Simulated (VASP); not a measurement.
# H2Pb: equation of state with r2SCAN

H2Pb:

```
CELL_PARAMETERS angstrom
3.42693 0.00000 0.00000
-1.71346 2.96781 0.00000
0.00000 0.00000 5.55707
ATOMIC_POSITIONS crystal
H 0.33333 0.66667 0.00000
H 0.66667 0.33333 0.50000
Pb 0.66667 0.33333 0.00000
```

The cell was built by a generator and needn't be a form met in nature.

- Program: VASP 6.6.1
- Task: equation of state
- Functional: r2SCAN
- Potentials or basis: VASP PAW PBE potentials, release 64 (H, Pb_d)
- Cutoff: 520 eV
- k mesh: 9 × 9 × 5
- Occupations: fermi-dirac, width 0.05 eV
- Spin: no spin polarisation

```yaml
Equilibrium_volume: "21.05 Å³/atom (rough: see the caveat)"
Bulk_modulus_at_fixed_shape_and_positions: 19.1 GPa (rough)
```

Energy against volume, from the lowest point:
| volume (Å³/atom) | energy (meV/atom) |
| --- | --- |
| 17.709 | 45.34 |
| 18.086 | 32.92 |
| 18.463 | 22.75 |
| 18.839 | 14.61 |
| 19.216 | 8.27 |
| 19.593 | 3.48 |
| 19.970 | 0.00 |

All runs of the series together: 7 min on 1 thread of Intel(R) Xeon(R) 6975P-C (Granite Rapids) (shared host).

Caveat: the fit is doubtful: noisy points or a state that changes with volume; the minimum lies near or beyond the end of the volumes run; the cell was scaled at fixed shape and fractional positions, which overstates the stiffness of a crystal with free parameters, most of all of layers and chains; the PAW data sets were made with another functional, which shifts forces and pressure a little. The run has no spin-orbit coupling, so splittings on Pb are missing.
